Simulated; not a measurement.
Computed with DFT PBE, scalar-relativistic, plane waves, PAW. All cells share a 420 eV cutoff and Γ-centred k meshes spaced at most about 0.3 Å⁻¹ (about 0.25 or finer for metals, 2π included). No spin polarisation.

Each guess is relaxed in cell and atoms at zero pressure, on a coarse mesh first where it starts far from rest and then on a converged one. The steps can't lower the symmetry of the start, but it can rise. Energies are static (0 K, no zero-point motion).

Two unrelaxed guesses for ScB2N3:

Guess 1.

```cif
data_structure
_symmetry_space_group_name_H-M 'P-3m1'
_symmetry_Int_Tables_number 164
_cell_length_a 2.9635
_cell_length_b 2.9635
_cell_length_c 7.6036
_cell_angle_alpha 90.000
_cell_angle_beta 90.000
_cell_angle_gamma 120.000
_cell_volume 57.83
loop_
_atom_site_label
_atom_site_type_symbol
_atom_site_symmetry_multiplicity
_atom_site_Wyckoff_symbol
_atom_site_fract_x
_atom_site_fract_y
_atom_site_fract_z
_atom_site_occupancy
Sc1 Sc 1 a 0.00000 0.00000 0.00000 1
B1 B 2 d 0.33333 0.66667 0.66182 1
N1 N 2 d 0.33333 0.66667 0.20811 1
N2 N 1 b 0.00000 0.00000 0.50000 1
```

Guess 2.

```cif
data_structure
_symmetry_space_group_name_H-M 'R-3m:H'
_symmetry_Int_Tables_number 166
_cell_length_a 4.5334
_cell_length_b 4.5334
_cell_length_c 10.7519
_cell_angle_alpha 90.000
_cell_angle_beta 90.000
_cell_angle_gamma 120.000
_cell_volume 191.37
loop_
_atom_site_label
_atom_site_type_symbol
_atom_site_symmetry_multiplicity
_atom_site_Wyckoff_symbol
_atom_site_fract_x
_atom_site_fract_y
_atom_site_fract_z
_atom_site_occupancy
Sc1 Sc 3 a 0.00000 0.00000 0.00000 1
B1 B 6 c 0.33333 0.66667 0.29214 1
N1 N 9 d 0.83333 0.16667 0.16667 1
```

Question: Where do they end, and which end is lower?

Answer: Guess 2 ends lower, by 0.60 eV/atom. Guess 1: P-3m1 at 9.6 Å³/atom → P-3m1 at 7.4 Å³/atom; Guess 2: R-3m at 10.6 Å³/atom → R-3m at 12.8 Å³/atom. The shortest distance is 1.80 Å (B–N) in the end of guess 1 and 1.45 Å (B–N) in the end of guess 2. End of guess 1. Conventional cell: a = 2.740 Å, c = 6.793 Å. Around Sc lie 6 N at 2.15 Å and 6 Sc at 2.74 Å; B is surrounded by 3 N at 1.80 Å and 3 N at 1.92 Å; N on a site of symmetry 3m has 3 B at 1.80 Å and 3 Sc at 2.15 Å; 1 more site not described. End of guess 2. Conventional cell: a = 4.896 Å, c = 11.110 Å. Around Sc lie 2 B at 2.17 Å and 6 N at 2.33 Å; around B lie 3 N at 1.45 Å and 1 Sc at 2.17 Å; N has 2 B at 1.45 Å and 2 Sc at 2.33 Å.

Ends held by symmetry can be saddle points. Neither end is the lowest form computed: that has space group P-62m (No. 189) and lies 0.89 eV/atom below the better end. Some structure types and database cells were kept out of the candidates from the start, so a known form may be missing.
